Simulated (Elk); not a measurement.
## Cs (fcc type) with the speed of light scaled

```xyz
1
Lattice="0.0000 3.8770 3.8770 3.8770 0.0000 3.8770 3.8770 3.8770 0.0000" Properties=species:S:1:pos:R:3 pbc="T T T"
Cs    0.0000    0.0000    0.0000
```

The cell is a prototype at a set volume, not relaxed; it needn't be the stable phase.

Level of theory: DFT with PBE, with spin–orbit coupling, in Elk 11.2.3 (with local patches); a Γ-centred 9×9×9 k mesh, Fermi–Dirac smearing of 0.082 eV, R·Kmax = 7.5, lmax = 8, sphere radii Cs 2.60 bohr, no spin polarisation. all-electron APW+lo with Dirac cores.

Elk adds spin–orbit coupling in a second variation, which leaves splittings of heavy p states low (gaps of thallium halides came out 0.2 eV above those of Dirac's equation). Elk's basis wasn't converged run by run.

The speed of light is multiplied by the factor in the first column at a fixed cell: 100 is the non-relativistic limit, and factors under 1 make relativity stronger than in nature. Core levels are depths below the Fermi level (valence top where gapped); d and s states are counted within 12 eV under the Fermi level. The bcc partner has the same volume and radius and a 9×9×9 mesh; energies are extrapolated to zero smearing.

```csv
c/c0,"N(EF), interpolated DOS (states/eV/atom)",Cs 4s (eV),Cs 4p splitting (eV),filled s in the sphere (e),E(fcc) − E(bcc) (meV/atom),"sphere electrons − Z, Cs"
0.85,?,224.8,19.97,0.04,-1.6,-2.412
1,1.36,217.3,13.77,0.03,-1.0,-2.439
2,1.51,204.4,3.16,0.03,0.3,-2.496
100,?,200.5,0.00,0.03,0.5,?
```

Task: Give the missing entry: row "100", column "sphere electrons − Z, Cs".

Result: -2.516.

Task: What belongs in the row "100", column "N(EF), interpolated DOS (states/eV/atom)"?

Result: 1.57.

Task: Give the missing entry: row "0.85", column "N(EF), interpolated DOS (states/eV/atom)".

Result: 1.30.

Task: How does the Cs 4p splitting scale with c?

Result: From c/c0 = 0.85 to 2 it falls from 19.97 to 3.16 eV, a power of c^-2.15. First-order theory gives c^−2; the excess comes from higher orders in (Z/c)², which pull the p1/2 state in.

Run times: 8 timed runs behind this took 60 to 72 s of wall time each (median 64 s), on one thread of Intel Xeon Platinum 8375C (Ice Lake). Launch command: `OMP_NUM_THREADS=1 elk`. The hosts were shared, so the times are rough.
